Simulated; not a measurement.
What DFT gives for Ca2CuBr2O2

```xyz
7
Lattice="0.1013 3.9769 0.0660 3.8139 0.1013 -0.0585 2.0880 1.8921 -8.9174" Properties=species:S:1:pos:R:3 pbc="T T T"
Cu    2.1313    1.9163   -8.8331
O     2.1838    3.8393   -8.8328
O     2.0236    4.0293    0.0188
Ca    2.0256    2.0334   -1.6831
Ca    4.0164    3.9315   -7.3249
Br    2.0122    2.0108   -5.9698
Br    3.9845    4.0080   -2.9920
```

Single point with r2SCAN, collinear spin. Cutoff 500 eV, PAW datasets, 5×5×2 (shifted by 0, 0.5, 0.5 steps) k mesh, methfessel-paxton filling (width 0.0971 eV).

The state carries no moments; the state need not be the lowest.

**Stress.** The pressure is -1.8 GPa (compression positive), so with the atoms held at these fractions the cell would first shrink; the forces are large, so a full relaxation may end otherwise. The principal stresses -5.2, -2.5, 2.4 GPa differ, so its shape would change too.
**Forces.** The largest is on Ca4: 1.20 eV/Å, components (0.04, -0.12, 1.19). It makes 46° with the line to a nearest neighbour, O2 at 2.54 Å.
**Formation energy.** -2.11 eV an atom against the elements' usual phases (free molecules for gases, crystals otherwise, with no correction for O₂ or N₂), so it is bound against them; other compounds may still compete. Relaxing would lower it.
**Contacts.** Cu–O at 1.88 Å: least valence density 0.74 e/Å³ and ELF 0.22 there. Ca–O at 2.38 Å: least valence density 0.27 e/Å³ and ELF 0.09 there. Br–Cu at 2.87 Å: least valence density 0.18 e/Å³ and ELF 0.12 there. These are pseudo-fields; inside the PAW spheres they differ from the all-electron ones.
**At the Fermi level.** It is a metal, with about 1.1 states/eV a cell as the mean within 0.25 eV of the Fermi level, mostly Cu d (53 %) and O p (34 %).

Origin: a strained cell with displaced atoms, so it need not be a known compound. Caveats: an odd electron count with no moments left, so an order that this cell can't hold may lie lower; the k mesh is coarse if the cell is a metal.

Cost: the run behind this (7 atoms in its input) needed 2.1 min on one thread (processor not recorded). The program was a development build.
